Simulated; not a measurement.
All numbers below come from DFT PBE, scalar-relativistic, plane waves, PAW. Settings: cutoff 420 eV, Γ-centred meshes spaced at most about 0.3 Å⁻¹, and about 0.25 Å⁻¹ or finer for metals (2π included), Gaussian smearing. No spin polarisation.

Temperature and zero-point effects are left out.

Compare these two cells of NbPS, each relaxed at this level.

A.

Space group Immm (No. 71). a = 3.462 Å, b = 4.729 Å, c = 11.995 Å, α = 90.00°, β = 90.00°, γ = 90.00°
```json
{"atom": "Nb", "site": "4j", "symmetry": "mm2", "x": "0.0000", "y": "0.5000", "z": "0.6238"}
{"atom": "P", "site": "4g", "symmetry": "m2m", "x": "0.0000", "y": "0.7379", "z": "0.0000"}
{"atom": "S", "site": "4i", "symmetry": "mm2", "x": "0.5000", "y": "0.5000", "z": "0.7870"}
```

B.

Space group C2/m (No. 12). a = 9.207 Å, b = 3.381 Å, c = 7.266 Å, α = 90.00°, β = 117.70°, γ = 90.00°
| atom | site | symmetry | x | y | z |
| --- | --- | --- | --- | --- | --- |
| Nb | 4i | m | 0.3500 | 0.5000 | 0.7925 |
| P | 4i | m | 0.1064 | 0.5000 | 0.9122 |
| S | 4i | m | 0.1531 | 0.0000 | 0.5620 |

Task: Which is lower in energy, and by how much?

Result: A is lower, by 109 meV/atom. A has space group Immm (No. 71), 16.4 Å³/atom and no gap on its mesh; B has space group C2/m (No. 12), 16.7 Å³/atom and no gap. A holds P–P pairs (shortest 2.25 Å); in B the shortest P–P distance is 2.79 Å. In A, Nb is surrounded by 4 S at 2.60–2.61 Å, 4 P at 2.60 Å and 1 Nb at 2.97 Å; around P lie 1 P at 2.25 Å, 1 P at 2.48 Å and 4 Nb at 2.60 Å; around S lie 4 Nb at 2.60–2.61 Å. In B, around Nb lie 3 S at 2.48–2.56 Å, 5 P at 2.61–2.76 Å and 1 Nb at 3.00 Å; around P lie 5 Nb at 2.61–2.76 Å and 3 P at 2.79–2.89 Å; S is surrounded by 3 Nb at 2.48–2.56 Å and 1 S at 2.53 Å. Origin: A, reached from a cell as deposited in COD, among other starts; B, invented.

Cells relaxed within their symmetry can be saddle points.
